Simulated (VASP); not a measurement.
# TiTe (F-43m) in VASP: notebook

One crystal, TiTe, is run at these levels: PBE; tasks: single point.

All numbers are computed with VASP 6.6.1; they aren't measurements. Logs are shortened: lines on timing, memory, paths and dates and some standing lists are left out, and cuts for length are marked.

**1. The crystal as given**

Symmetry: F-43m, No. 216, cubic system. The conventional cell has a = 6.621 Å, b = 6.621 Å, c = 6.621 Å, α = 90.00°, β = 90.00°, γ = 90.00°. Around Ti (site symmetry -43m) lie 4 Te at 2.87 Å. Around Te (site symmetry -43m) lie 4 Ti at 2.87 Å.

The cell comes from a database or a generator and needn't be the stable form of this composition.

**2. Single point, PBE, collinear spin, ferromagnetic start**

The input, INCAR:

```
PREC = Accurate ; ENCUT = 520
EDIFF = 1E-6 ; ISMEAR = 0
SIGMA = 0.05 ; LREAL = F
LASPH = T ; NELM = 60
ALGO = Normal ; ISIF = 2
LWAVE = F ; LCHARG = F
ISPIN = 2 ; MAGMOM = 1 0
LORBIT = 11 ; LMAXMIX = 4
GGA = PE ; NBANDS = 20
```

The input, KPOINTS:

```
regular mesh
0
Gamma
  5 5 5
```

The input, POSCAR:

```
TiTe
1.0
    0.0000000000      3.3105989600      3.3105989600
    3.3105989600      0.0000000000      3.3105989600
    3.3105989600      3.3105989600      0.0000000000
Ti Te
1 1
Direct
    0.0000000000      0.0000000000      0.0000000000
    0.2500000000      0.2500000000      0.2500000000
```

Potentials or basis: VASP PAW PBE potentials, release 64 (Ti_sv, Te).

Run with:

```sh
$ cat potpaw_PBE.64/Ti_sv/POTCAR potpaw_PBE.64/Te/POTCAR > POTCAR
$ mpirun -np 1 vasp_std > vasp.out
```

OUTCAR:

```text
PREC = Accurate
   ENCUT = 520
   EDIFF = 1E-6
   ISMEAR = 0
   LREAL = F
   LASPH = T
   NELM = 60
   ISIF = 2
   ISPIN = 2
   LORBIT = 11
   GGA = PE

 ion  position               nearest neighbor table
   1  0.000  0.000  0.000-   2 2.87   2 2.87   2 2.87   2 2.87
   2  0.250  0.250  0.250-   1 2.87   1 2.87   1 2.87   1 2.87

  LATTYP: Found a face centered cubic cell.
 ALAT       =     6.6211979200

  Lattice vectors:

 A1 = (   0.0000000000,   3.3105989600,   3.3105989600)
 A2 = (   3.3105989600,   0.0000000000,   3.3105989600)
 A3 = (   3.3105989600,   3.3105989600,   0.0000000000)

Analysis of symmetry for initial positions (statically):
=====================================================================
 Subroutine PRICEL returns:
 Original cell was already a primitive cell.

 Routine SETGRP: Setting up the symmetry group for a
 face centered cubic supercell.

 Subroutine GETGRP returns: Found 24 space group operations
 (whereof 24 operations were pure point group operations)
 out of a pool of 48 trial point group operations.

The static configuration has the point symmetry T_d .

Analysis of symmetry for dynamics (positions and initial velocities):
=====================================================================
 Subroutine PRICEL returns:
 Original cell was already a primitive cell.

 Routine SETGRP: Setting up the symmetry group for a
 face centered cubic supercell.

 Subroutine GETGRP returns: Found 24 space group operations
 (whereof 24 operations were pure point group operations)
 out of a pool of 48 trial point group operations.

The dynamic configuration has the point symmetry T_d .

Analysis of structural, dynamic, and magnetic symmetry:
=====================================================================
 Subroutine PRICEL returns:
 Original cell was already a primitive cell.

 Routine SETGRP: Setting up the symmetry group for a
 face centered cubic supercell.

 Subroutine GETGRP returns: Found 24 space group operations
 (whereof 24 operations were pure point group operations)
 out of a pool of 48 trial point group operations.

The overall configuration has the point symmetry T_d .

 Subroutine INISYM returns: Found 24 space group operations
 (whereof 24 operations are pure point group operations),
 and found     1 'primitive' translations

----------------------------------------------------------------------------------------

                                     Primitive cell

[... 98 lines left out ...]
  Thomas-Fermi vector in A             =   2.162611
   LORBIT       =     11    0 simple, 1 ext, 2 COOP (PROOUT), +10 PAW based schemes
   GGA     = PE    functional components
   LHFCALC =     F    Hartree Fock is set to
   AEXX    =    0.0000 exact exchange contribution
   IVDW    =     0    specifies the selected vdW correction
   LEPSILON=     F    determine dielectric tensor
   LRPA    =     F    only Hartree local field effects (RPA)
 spin polarized calculation
 Gauss-broadening in eV      SIGMA  =   0.05
  energy-cutoff  :      520.00
  volume of cell :       72.57
 maximum number of plane-waves:      1980
   NGX = 17   NGY = 17   NGZ = 17

 number of electron      17.9999997 magnetization       1.9998411

 Free energy of the ion-electron system (eV)
  ---------------------------------------------------
  ext. energy  EPLUGINS =         0.00000000
  ---------------------------------------------------
  free energy    TOTEN  =       -11.18691549 eV

  energy without entropy =      -11.18207457  energy(sigma->0) =      -11.18449503

 E-fermi :   4.1092     XC(G=0):  -8.1845

 val. band max:        4.1049823676   @ k =  -0.4000   0.4000   0.0000
 cond. band min:       4.1315011401   @ k =   0.4000   0.4000   0.0000
 fundamental gap:      0.0265187725
 Fermi energy:         4.1092059039

 spin component 1

 k-point     1 :       0.0000    0.0000    0.0000
  band No.  band energies     occupation
      1     -53.6579      1.00000
      2     -29.9596      1.00000
      3     -29.9596      1.00000
      4     -29.9596      1.00000
      5      -7.5037      1.00000
      6       1.3552      1.00000
[... 206 lines left out ...]
      6       0.1628      1.00000
[... 12 lines left out ...]
     19      13.5384      0.00000
     20      14.8941      0.00000
 Fermi energy:         4.1092059039

 spin component 2

 k-point     1 :       0.0000    0.0000    0.0000
  band No.  band energies     occupation
      1     -52.1248      1.00000
      2     -28.4215      1.00000
      3     -28.4215      1.00000
      4     -28.4215      1.00000
      5      -7.4934      1.00000
      6       1.6446      1.00000
[... 219 lines left out ...]
     19      13.9526      0.00000
     20      15.2541      0.00000

------------------------ aborting loop because EDIFF is reached ----------------------------------------

  FORCE on cell =-STRESS in cart. coord.  units (eV):
  Direction    XX          YY          ZZ          XY          YZ          ZX
  --------------------------------------------------------------------------------------
  -------------------------------------------------------------------------------------
  Total       -1.7573944     -1.7573944     -1.7573944     -0.0000000      0.0000000      0.0000000
  in kB      -38.7998549    -38.7998549    -38.7998549     -0.0000000      0.0000000      0.0000000
  external PRESSURE =     -38.7998549 kB  Pullay stress =       0.0000000 kB

 VOLUME and BASIS-vectors are now :
 -----------------------------------------------------------------------------
  energy-cutoff  :      520.00
  volume of cell :       72.57
      direct lattice vectors                 reciprocal lattice vectors
     0.000000000  3.310598960  3.310598960    -0.151030072  0.151030072  0.151030072
     3.310598960  0.000000000  3.310598960     0.151030072 -0.151030072  0.151030072
     3.310598960  3.310598960  0.000000000     0.151030072  0.151030072 -0.151030072

 POSITION                                       TOTAL-FORCE (eV/Angst)
 -----------------------------------------------------------------------------------
      0.00000      0.00000      0.00000         0.000000      0.000000      0.000000
      1.65530      1.65530      1.65530        -0.000000     -0.000000     -0.000000
 -----------------------------------------------------------------------------------
    total drift:                                0.000000      0.000000      0.000000

  FREE ENERGIE OF THE ION-ELECTRON SYSTEM (eV)
  ---------------------------------------------------
  free  energy   TOTEN  =       -11.1869154876 eV

  energy  without entropy=      -11.1820745719  energy(sigma->0) =      -11.18449503

 total charge

# of ion       s       p       d       tot
------------------------------------------
    1        2.134   6.026   1.967  10.127
    2        1.334   2.087   0.029   3.450
--------------------------------------------------
tot          3.468   8.113   1.996  13.577

 magnetization (x)

# of ion       s       p       d       tot
------------------------------------------
    1        0.020   0.011   1.552   1.583
    2       -0.010  -0.099   0.024  -0.085
--------------------------------------------------
tot          0.010  -0.089   1.577   1.498
```

OSZICAR:

```text
N       E                     dE             d eps       ncg     rms          rms(c)
DAV:   1     0.139167111305E+03    0.13917E+03   -0.75443E+03   800   0.799E+02
DAV:   2    -0.112744080752E+01   -0.14029E+03   -0.13454E+03   820   0.239E+02
DAV:   3    -0.119673410802E+02   -0.10840E+02   -0.10660E+02  1260   0.657E+01
DAV:   4    -0.122651558690E+02   -0.29781E+00   -0.29612E+00   980   0.994E+00
DAV:   5    -0.122778953992E+02   -0.12740E-01   -0.12739E-01  1076   0.194E+00    0.817E+00
DAV:   6    -0.112010562619E+02    0.10768E+01   -0.96351E+00   904   0.208E+01    0.765E+00
DAV:   7    -0.110980499749E+02    0.10301E+00   -0.10753E+00   892   0.100E+01    0.307E+00
DAV:   8    -0.111765757441E+02   -0.78526E-01   -0.99380E-02   908   0.214E+00    0.132E+00
DAV:   9    -0.111702506432E+02    0.63251E-02   -0.20456E-02   904   0.845E-01    0.127E+00
DAV:  10    -0.111860553029E+02   -0.15805E-01   -0.84189E-03   892   0.574E-01    0.222E-01
DAV:  11    -0.111867041029E+02   -0.64880E-03   -0.10228E-03   952   0.188E-01    0.105E-01
DAV:  12    -0.111868056122E+02   -0.10151E-03   -0.10318E-04   952   0.523E-02    0.665E-02
DAV:  13    -0.111868884865E+02   -0.82874E-04   -0.76812E-05   912   0.420E-02    0.326E-02
DAV:  14    -0.111869076727E+02   -0.19186E-04   -0.15406E-05   936   0.218E-02    0.215E-02
DAV:  15    -0.111869145684E+02   -0.68957E-05   -0.89182E-06   880   0.159E-02    0.803E-03
DAV:  16    -0.111869154876E+02   -0.91922E-06   -0.49348E-07   784   0.404E-03
   1 F= -.11186915E+02 E0= -.11184495E+02  d E =-.484092E-02  mag=     1.9998
```

stdout:

```text
POSCAR found type information on POSCAR TiTe
 POSCAR found :  2 types and       2 ions
 scaLAPACK will be used
 LDA part: xc-table for (Slater+PW92), standard interpolation
 POSCAR, INCAR and KPOINTS ok, starting setup
 FFT: planning ... GRIDC
 FFT: planning ... GRID_SOFT
 FFT: planning ... GRID
 WAVECAR not read
 entering main loop
```

Run time: 54 s. Hardware: 1 thread of Intel Xeon Platinum 8375C at 2.90GHz (Ice Lake), shared host; peak memory 0.24 GiB.

Results:

| Item | Value |
| --- | --- |
| Free energy | -11.1869 eV |
| Pressure | -3.9 GPa |
| Band gap on the k mesh | none (metal or under the smearing width) |
| Net moment | 2.00 μB per cell |
| Site moments | Ti +1.58; Te -0.09 μB |
| Valence electrons inside the program's atomic spheres | Ti 10.13; Te 3.45 |

**3. Single point, PBE, collinear spin, zero start**

The input, INCAR:

```
SYSTEM = TiTe
  PREC = Accurate
  ENCUT = 520
  EDIFF = 1E-6
  ISMEAR = 0
  SIGMA = 0.05
  LREAL = .FALSE.
  LASPH = .TRUE.
  NELM = 80
  ALGO = Normal
  ISIF = 2
  LWAVE = .FALSE.
  LCHARG = .TRUE.
  ISPIN = 2
  MAGMOM = 0 0
  LORBIT = 11
  LMAXMIX = 4
  GGA = PE
  LELF = .TRUE.
  LVHAR = .TRUE.
```

The input, KPOINTS:

```
Automatic mesh
0
G
  5 5 5
  0 0 0
```

POSCAR is that of step 2.

Potentials or basis: VASP PAW PBE potentials, release 64 (Ti_sv, Te).

Run with:

```sh
$ cat potpaw_PBE.64/Ti_sv/POTCAR potpaw_PBE.64/Te/POTCAR > POTCAR
$ mpirun -np 1 vasp_std > vasp.out
```

Wall time 58 s (1 thread of Intel Xeon Platinum 8375C at 2.90GHz (Ice Lake), shared host); peak memory 0.24 GiB.

The run converged. Its results:

```yaml
Free_energy: -10.8210 eV
Pressure: -6.3 GPa
Band_gap_on_the_k_mesh: none (metal or under the smearing width)
Net_moment: 0.00 μB per cell
Valence_electrons_inside_the_program's_atomic_spheres: Ti 10.07; Te 3.43
```

Levels at points of the mesh, in eV from the Fermi level:
Spin up:
| k point | band 5 | band 6 | band 7 | band 8 | band 9 | band 10 | band 11 | band 12 | band 13 |
| --- | --- | --- | --- | --- | --- | --- | --- | --- | --- |
| (0.00, 0.00, 0.00) | -11.88 | -2.94 | -2.94 | -2.94 | 0.10 | 0.10 | 0.93 | 2.22 | 2.22 |
Spin down:
```tsv
k point	band 7	band 8	band 9	band 10	band 11	band 12
(0.00, 0.00, 0.00)	-2.94	-2.94	0.10	0.10	0.93	2.22
```

**4. Single point, PBE, collinear spin, random start**

The input, INCAR:

```
SYSTEM = TiTe
  PREC = Accurate
  ENCUT = 520
  EDIFF = 1E-7
  ISMEAR = 0
  SIGMA = 0.05
  LREAL = .False.
  LASPH = .True.
  NELM = 80
  ALGO = Normal
  ISIF = 2
  LWAVE = .False.
  LCHARG = .False.
  ISPIN = 2
  MAGMOM = 0.2 0
  LORBIT = 11
  LMAXMIX = 4
  GGA = PE
```

The input, KPOINTS:

```
regular mesh
0
Gamma
  5 5 5
  0 0 0
```

POSCAR is that of step 3.

Run with:

```sh
$ cat potpaw_PBE.64/Ti_sv/POTCAR potpaw_PBE.64/Te/POTCAR > POTCAR
$ mpirun -np 1 vasp_std > vasp.out
```

Wall time 52 s (1 thread of Intel Xeon Platinum 8375C at 2.90GHz (Ice Lake), shared host); peak memory 0.24 GiB.

The run converged. Its results:

```
Free energy                                           : -11.1869 eV
Pressure                                              : -3.9 GPa
Band gap on the k mesh                                : none (metal or under the smearing width)
Net moment                                            : 2.00 μB per cell
Site moments                                          : Ti +1.58; Te -0.09 μB
Valence electrons inside the program's atomic spheres : Ti 10.13; Te 3.45
```

Levels at points of the mesh, in eV from the Fermi level:
Spin up:
```
           k point  band 6  band 7  band 8  band 9  band 10  band 11  band 12  band 13
(0.00, 0.00, 0.00)   -2.75   -2.75   -2.75   -0.20    -0.20     0.91     2.40     2.40
```
Spin down:
| k point | band 4 | band 5 | band 6 | band 7 | band 8 | band 9 | band 10 | band 11 | band 12 | band 13 |
| --- | --- | --- | --- | --- | --- | --- | --- | --- | --- | --- |
| (0.00, 0.00, 0.00) | -32.53 | -11.60 | -2.46 | -2.46 | -2.46 | 1.53 | 1.57 | 1.57 | 3.27 | 3.27 |

**5. The reference run**

An earlier run on the cell as given: functional PBE; potentials or basis VASP PAW PBE potentials, release 64 (Ti_sv, Te); cutoff 520 eV; k mesh 7 × 7 × 7; occupations fermi-dirac, width 0.05 eV; no spin polarisation.

* Pressure: -6.2 GPa
* Band gap on the k mesh: none (metal or under the smearing width)

**6. The runs side by side**

```tsv
spin	k mesh	smearing	gap on the mesh (eV)	pressure (GPa)	moment (μB)
collinear, ferromagnetic start	5 × 5 × 5	gaussian 0.05 eV	none	-3.9	2.00
collinear, zero start	5 × 5 × 5	gaussian 0.05 eV	none	-6.3	0.00
collinear, random start	5 × 5 × 5	gaussian 0.05 eV	none	-3.9	2.00
off	7 × 7 × 7	fermi-dirac 0.05 eV	none	-6.2	-
```

Alike in all rows: task single point; level PBE; potentials or basis VASP PAW PBE potentials, release 64 (Ti_sv, Te); cell as given; cutoff (eV) 520.

Every run on the cell as given and a fine mesh finds a metal.

Absolute energies hang on the potentials; compare differences alone.
